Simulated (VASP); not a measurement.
# CaO in VASP: work function with PBE

Aim: the work function of CaO with PBE.

Everything below comes from runs of VASP 6.6.1. Logs are shortened: lines on timing, memory, paths and dates and some standing lists are left out, and cuts for length are marked.

### 1 The structure

The cell holds a slab with vacuum, 8 atoms: a = 3.421 Å, b = 3.421 Å, c = 21.257 Å, α = 90.00°, β = 90.00°, γ = 90.00°.

The cell was built by a generator and needn't be a form met in nature.

### 2 Work function, PBE

Input file INCAR:

```
SYSTEM = CaO
PREC     = Accurate       ! precision mode
ENCUT    = 520            ! plane-wave cutoff, eV
EDIFF    = 1E-6           ! SCF threshold, eV
ISMEAR   = 0              ! smearing method
SIGMA    = 0.03           ! smearing width, eV
LREAL    = .FALSE.        ! projectors in reciprocal space
LASPH    = .TRUE.         ! aspherical terms in the spheres
NELM     = 80             ! most SCF steps
ALGO     = Normal         ! electronic algorithm
ISIF     = 2              ! what is computed and relaxed
LWAVE    = .FALSE.        ! write WAVECAR
LCHARG   = .TRUE.         ! write CHGCAR
LDIPOL   = .TRUE.       
IDIPOL   = 3            
DIPOL    = 0.5 0.5 0.500
GGA      = PE             ! functional
LVHAR    = .TRUE.       
LVACPOTAV= .TRUE.       
KPAR     = 2
```

Input file KPOINTS:

```
Automatic mesh
0
G
  8 8 1
  0 0 0
```

Input file POSCAR:

```
CaO                                     
1.0
    3.4209260200      0.0000000000      0.0000000000
    0.0000000000      3.4209260200      0.0000000000
    0.0000000000      0.0000000000     21.2568800000
  Ca              O             
     4     4
Direct
     0.0000000000000000    0.0000000000000000    0.3307735501981627
     0.5000000000000000    0.5000000000000000    0.4429383019915980
     0.0000000000000000    0.0000000000000000    0.5570616980084020
     0.5000000000000000    0.5000000000000000    0.6692264498018372
     0.5000000000000000    0.5000000000000000    0.3316279297846386
     0.0000000000000000    0.0000000000000000    0.4423665328486870
     0.5000000000000000    0.5000000000000000    0.5576334671513131
     0.0000000000000000    0.0000000000000000    0.6683720702153614
```

Potentials or basis: VASP PAW PBE potentials, release 64 (Ca_sv, O).

Command:

```
cat potpaw_PBE.64/Ca_sv/POTCAR potpaw_PBE.64/O/POTCAR > POTCAR
mpirun -np 2 vasp_std > vasp.out
```

OUTCAR:

```text
SYSTEM = CaO
   PREC = Accurate
   ENCUT = 520
   EDIFF = 1E-6
   ISMEAR = 0
   LREAL = .FALSE.
   LASPH = .TRUE.
   NELM = 80
   ISIF = 2
   GGA = PE

 ion  position               nearest neighbor table
   1  0.000  0.000  0.331-   6 2.37   5 2.42   5 2.42   5 2.42   5 2.42
   2  0.500  0.500  0.443-   5 2.37   6 2.42   6 2.42   6 2.42   6 2.42   7 2.44
   3  0.000  0.000  0.557-   8 2.37   7 2.42   7 2.42   7 2.42   7 2.42   6 2.44
   4  0.500  0.500  0.669-   7 2.37   8 2.42   8 2.42   8 2.42   8 2.42
   5  0.500  0.500  0.332-   2 2.37   1 2.42   1 2.42   1 2.42   1 2.42
   6  0.000  0.000  0.442-   1 2.37   2 2.42   2 2.42   2 2.42   2 2.42   3 2.44
   7  0.500  0.500  0.558-   4 2.37   3 2.42   3 2.42   3 2.42   3 2.42   2 2.44
   8  0.000  0.000  0.668-   3 2.37   4 2.42   4 2.42   4 2.42   4 2.42

  LATTYP: Found a simple tetragonal cell.
 ALAT       =     3.4209260200
 C/A-ratio  =     6.2137795076

  Lattice vectors:

 A1 = (   3.4209260200,   0.0000000000,   0.0000000000)
 A2 = (   0.0000000000,   3.4209260200,   0.0000000000)
 A3 = (   0.0000000000,   0.0000000000,  21.2568800000)

Analysis of symmetry for initial positions (statically):
=====================================================================
 Subroutine PRICEL returns:
 Original cell was already a primitive cell.

 Routine SETGRP: Setting up the symmetry group for a
 simple tetragonal supercell.

 Subroutine GETGRP returns: Found 16 space group operations
 (whereof  8 operations were pure point group operations)
 out of a pool of 16 trial point group operations.

The static configuration has the point symmetry C_4v.
 The point group associated with its full space group is D_4h.

Analysis of symmetry for dynamics (positions and initial velocities):
=====================================================================
 Subroutine PRICEL returns:
 Original cell was already a primitive cell.

 Routine SETGRP: Setting up the symmetry group for a
 simple tetragonal supercell.

 Subroutine GETGRP returns: Found 16 space group operations
 (whereof  8 operations were pure point group operations)
 out of a pool of 16 trial point group operations.

The dynamic configuration has the point symmetry C_4v.
 The point group associated with its full space group is D_4h.

[... 107 lines left out ...]
   ISYM   =      2    0-nonsym 1-usesym 2-fastsym
   POTIM  = 0.5000    time-step for ionic-motion
   TEBEG  =    0.0;   TEEND  =   0.0 temperature during run
   PSTRESS=    0.0 pullay stress
   NELECT =      64.0000    total number of electrons
   NUPDOWN=      -1.0000    fix difference up-down
   EMIN   =  10.00;   EMAX   =-10.00  energy-range for DOS
   EFERMI =   0.00;   METHOD = LEGACY
   ISMEAR =     0;   SIGMA  =   0.03  broadening in eV -4-tet -1-fermi 0-gaus
   EFERMI_NEDOS =   21; number of points for ismear=-14 and -15
   IALGO  =     38    algorithm
   IMIX   =      4    mixing-type and parameters
     AMIX     =   0.40;   BMIX     =  1.00
     AMIX_MAG =   1.60;   BMIX_MAG =  1.00
  volume/ion in A,a.u.               =      31.10       209.84
  Fermi-wavevector in a.u.,A,eV,Ry     =   1.041212  1.967606 14.750383  1.084123
  Thomas-Fermi vector in A             =   2.175823
   LORBIT       =      0    0 simple, 1 ext, 2 COOP (PROOUT), +10 PAW based schemes
   GGA     = PE    functional components
   LHFCALC =     F    Hartree Fock is set to
   AEXX    =    0.0000 exact exchange contribution
   IVDW    =     0    specifies the selected vdW correction
   LEPSILON=     F    determine dielectric tensor
   LRPA    =     F    only Hartree local field effects (RPA)
 non-spin polarized calculation
 Gauss-broadening in eV      SIGMA  =   0.03
  energy-cutoff  :      520.00
  volume of cell :      248.76
 maximum number of plane-waves:      6728
 NGX is ok and might be reduce to    28
   NGX = 13   NGY = 13   NGZ = 79

 dipolmoment           0.000000      0.000000      0.000000 electrons x Angstroem

 number of electron      63.9999986 magnetization

 dipolmoment           0.000000      0.000000     -0.000000 electrons x Angstroem

 Free energy of the ion-electron system (eV)
  ---------------------------------------------------
  ext. energy  EPLUGINS =         0.00000000
  ---------------------------------------------------
  free energy    TOTEN  =       -50.29009395 eV

  energy without entropy =      -50.29009395  energy(sigma->0) =      -50.29009395

 E-fermi :  -0.9459     XC(G=0):  -5.3764

 val. band max:       -1.1224129720   @ k =   0.0000   0.0000   0.0000
 cond. band min:       1.7458485003   @ k =   0.0000   0.0000   0.0000
 fundamental gap:      2.8682614722
 Fermi energy:        -0.9459441141

 k-point     1 :       0.0000    0.0000    0.0000
  band No.  band energies     occupation
      1     -39.2969      2.00000
      2     -39.2966      2.00000
      3     -38.8708      2.00000
      4     -38.8108      2.00000
      5     -20.6056      2.00000
      6     -20.5806      2.00000
[... 604 lines left out ...]
     37       5.3105      0.00000
     38       5.3105      0.00000

------------------------ aborting loop because EDIFF is reached ----------------------------------------

  FORCE on cell =-STRESS in cart. coord.  units (eV):
  Direction    XX          YY          ZZ          XY          YZ          ZX
  --------------------------------------------------------------------------------------
  -------------------------------------------------------------------------------------
  Total       -2.7723891     -2.7723891     -0.1209915      0.0000000      0.0000000      0.0000000
  in kB      -17.8557413    -17.8557413     -0.7792531      0.0000000      0.0000000      0.0000000
  external PRESSURE =     -12.1635786 kB  Pullay stress =       0.0000000 kB

 VOLUME and BASIS-vectors are now :
 -----------------------------------------------------------------------------
  energy-cutoff  :      520.00
  volume of cell :      248.76
      direct lattice vectors                 reciprocal lattice vectors
     3.420926020  0.000000000  0.000000000     0.292318511  0.000000000  0.000000000
     0.000000000  3.420926020  0.000000000     0.000000000  0.292318511  0.000000000
     0.000000000  0.000000000 21.256880000     0.000000000  0.000000000  0.047043592

 POSITION                                       TOTAL-FORCE (eV/Angst)
 -----------------------------------------------------------------------------------
      0.00000      0.00000      7.03121        -0.000000     -0.000000      0.000416
      1.71046      1.71046      9.41549         0.000000     -0.000000     -0.000420
      0.00000      0.00000     11.84139        -0.000000     -0.000000      0.000420
      1.71046      1.71046     14.22567        -0.000000     -0.000000     -0.000416
      1.71046      1.71046      7.04938         0.000000      0.000000      0.001110
      0.00000      0.00000      9.40333        -0.000000      0.000000     -0.003347
      1.71046      1.71046     11.85355        -0.000000     -0.000000      0.003347
      0.00000      0.00000     14.20750        -0.000000     -0.000000     -0.001110
 -----------------------------------------------------------------------------------
    total drift:                                0.000000      0.000000     -0.000000

  FREE ENERGIE OF THE ION-ELECTRON SYSTEM (eV)
  ---------------------------------------------------
  free  energy   TOTEN  =       -50.2900939455 eV

  energy  without entropy=      -50.2900939455  energy(sigma->0) =      -50.29009395

 vacuum level on the upper side and lower side of the slab         2.916         2.916
```

It took 2.5 min on 2 MPI ranks of Intel Xeon Platinum 8259CL at 2.50GHz (Skylake/Cascade Lake), shared host; peak memory 0.39 GiB.

What came out:

```yaml
Free_energy: -50.2901 eV
Largest_force: 0.003 eV/Å
Band_gap_on_the_k_mesh: 2.87 eV, direct
Ionisation_potential_of_the_upper_face: 4.04 eV
```

Forces on the atoms (eV/Å):
```
Ca   0.000  0.000  0.000
Ca   0.000  0.000  0.000
Ca   0.000  0.000  0.000
Ca   0.000  0.000  0.000
O    0.000  0.000  0.001
O    0.000  0.000 -0.003
O    0.000  0.000  0.003
O    0.000  0.000 -0.001
```
